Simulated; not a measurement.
A simulated pattern of a form of AlN. Kinematic powder pattern with Cu Kα radiation (1.5418 Å), neutral-atom form factors and the Lorentz–polarisation factor, no thermal motion; peaks from 8° to 90° over 1 % of the strongest.

```tsv
2θ (°)	d (Å)	I (%)
35.30	2.542	100
40.99	2.202	11
59.37	1.557	50
71.00	1.328	34
74.67	1.271	3.6
88.91	1.101	7.4
```

The cell is a computed one, relaxed with DFT PBE, scalar-relativistic, plane waves, PAW, from a structure search; it needn't be the ground state.

**Question.** Give the space group, the cell and the sites.

**Answer.** Space group F-43m (No. 216), cubic, a = 4.403 Å. Around Al lie 4 N at 1.91 Å; around N lie 4 Al at 1.91 Å.

```cif
data_structure
_symmetry_space_group_name_H-M 'F-43m'
_symmetry_Int_Tables_number 216
_cell_length_a 4.4032
_cell_length_b 4.4032
_cell_length_c 4.4032
_cell_angle_alpha 90.000
_cell_angle_beta 90.000
_cell_angle_gamma 90.000
_cell_volume 85.37
loop_
_atom_site_label
_atom_site_type_symbol
_atom_site_symmetry_multiplicity
_atom_site_Wyckoff_symbol
_atom_site_fract_x
_atom_site_fract_y
_atom_site_fract_z
_atom_site_occupancy
Al1 Al 4 a 0.00000 0.00000 0.00000 1
N1 N 4 d 0.25000 0.25000 0.75000 1
```

This is the computed cell; others can give like lines.

Time and hardware: one of the runs behind this, the PBE cell relaxation (2 atoms in its input), took 5 s (wall time) on one thread of Arm Neoverse V1, with a peak memory of 0.27 GiB. The command was `dft run input.yaml --threads 1 --pin off --max-ram 2560MiB --backend cpu --events-out ev --progress --plain --runs-dir out`. The host was shared with other jobs. The program was a development build.
